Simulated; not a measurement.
## Relaxing TaBe

The calculation used DFT PBE, scalar-relativistic, plane waves, PAW. Cutoff 420 eV, Γ-centred k mesh, Gaussian smearing, no spin polarisation in the final step.

The start puts TaBe on the caesium chloride structure type (Pm-3m, No. 221), with Ta in place of Cs, Be in place of Cl, at a guessed volume.

```xyz
2
Lattice="2.9206 0.0000 0.0000 0.0000 2.9206 0.0000 0.0000 0.0000 2.9206" Properties=species:S:1:pos:R:3 pbc="T T T"
Ta    0.0000    0.0000    0.0000
Be    1.4603    1.4603    1.4603
```

Cell and atoms relax at zero pressure; the relaxation can't lower the symmetry of the start. After a coarse first stage the cell is made exact in the group found at 0.06 Å.

Formation energies are uncorrected and refer to the elements' standard structures at the same level.

Q: What does it relax into?

A: It keeps Pm-3m (No. 221). The result has the caesium chloride structure. Conventional cell: a = 2.993 Å. Ta is coordinated by 8 Be at 2.59 Å and 6 Ta at 2.99 Å; Be is coordinated by 8 Ta at 2.59 Å and 6 Be at 2.99 Å.

Space group Pm-3m (No. 221). a = 2.993 Å, b = 2.993 Å, c = 2.993 Å, α = 90.00°, β = 90.00°, γ = 90.00°
| atom | site | symmetry | x | y | z |
| --- | --- | --- | --- | --- | --- |
| Ta | 1a | m-3m | 0.0000 | 0.0000 | 0.0000 |
| Be | 1b | m-3m | 0.5000 | 0.5000 | 0.5000 |

Q: What are its volume, energy, density and gap?

A: The volume per atom is 13.40 Å³, the density is 11.77 g/cm³ and the energy over the elements is 0.11 eV/atom. The gap on the 18×18×18 mesh is 0 eV (a metal).

The final run used a 18×18×18 mesh on its 2-atom cell and 0.10 eV smearing. The k mesh leaves about 4 meV/atom of noise in metals. Spin–orbit coupling is left out. A later test with randomly moved atoms lowered the energy by 113 meV/atom on a coarse mesh, so it isn't stable against such moves and is likely a saddle point held by symmetry.

Cost: 6 runs of about 7.3 core-minutes in all, on Arm Neoverse V2 (shared hosts).